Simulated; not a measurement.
Level of theory: DFT PBE, scalar-relativistic, plane waves, PAW. Settings: cutoff 420 eV, Γ-centred meshes spaced at most about 0.3 Å⁻¹, and about 0.25 Å⁻¹ or finer for metals (2π included), Gaussian smearing. No spin polarisation.

Each guess is relaxed in cell and atoms at zero pressure, on a coarse mesh first where it starts far from rest and then on a converged one. The steps can't lower the symmetry of the start, but it can rise. Energies are static (0 K, no zero-point motion).

Two unrelaxed guesses for Sr₂Ge₂As:

A.

Space group P-6m2 (No. 187). a = 4.381 Å, b = 4.381 Å, c = 8.566 Å, α = 90.00°, β = 90.00°, γ = 120.00°
```json
{"atom": "Sr", "site": "2g", "symmetry": "3m.", "x": "0.0000", "y": "0.0000", "z": "0.7055"}
{"atom": "Ge", "site": "1f", "symmetry": "-6m2", "x": "0.6667", "y": "0.3333", "z": "0.5000"}
{"atom": "Ge", "site": "1c", "symmetry": "-6m2", "x": "0.3333", "y": "0.6667", "z": "0.0000"}
{"atom": "As", "site": "1e", "symmetry": "-6m2", "x": "0.6667", "y": "0.3333", "z": "0.0000"}
```

B.

Space group Cmmm (No. 65). a = 4.239 Å, b = 15.455 Å, c = 3.949 Å, α = 90.00°, β = 90.00°, γ = 90.00°
| atom | site | symmetry | x | y | z |
| --- | --- | --- | --- | --- | --- |
| Sr | 4j | m2m | 0.0000 | 0.3619 | 0.5000 |
| Ge | 4i | m2m | 0.0000 | 0.2014 | 0.0000 |
| As | 2a | mmm | 0.0000 | 0.0000 | 0.0000 |

Question: Do they relax into the same structure? If not, which is lower?

Answer: No. B ends lower, by 267 meV/atom. A: P-6m2 at 28.5 Å³/atom → P-6m2 at 30.6 Å³/atom; B: Cmmm at 25.9 Å³/atom → Cmmm at 26.4 Å³/atom. Counting As or Ge atoms around Sr (for each partner element, those within 1.25 times its shortest distance or 1.15 times the sum of covalent radii, where it is the nearest in units of that sum or under 1.3), the end of A has Sr 9 and the end of B has Sr 10. The end of B holds Ge–Ge chains (shortest 2.58 Å); in the end of A the shortest Ge–Ge distance is 4.40 Å. End of A. Conventional cell: a = 4.404 Å, c = 9.099 Å. Sr is surrounded by 6 Ge at 3.37–3.46 Å and 3 As at 3.46 Å; Ge on its first site has 6 Sr at 3.37 Å; As is surrounded by 3 Ge at 2.54 Å and 6 Sr at 3.46 Å; 1 more site not described. End of B. Conventional cell: a = 4.216 Å, b = 14.250 Å, c = 4.388 Å. Sr is surrounded by 6 Ge at 3.24–3.40 Å, 1 Sr at 3.42 Å and 4 As at 3.49 Å; Ge is surrounded by 2 Ge at 2.58 Å, 1 As at 2.82 Å and 6 Sr at 3.24–3.40 Å; As is surrounded by 2 Ge at 2.82 Å and 8 Sr at 3.49 Å.

Ends held by symmetry can be saddle points. Neither end is the lowest form computed: that has space group P-3m1 (No. 164) and lies 14 meV/atom below the better end. Some structure types and database cells were kept out of the candidates from the start, so a known form may be missing.
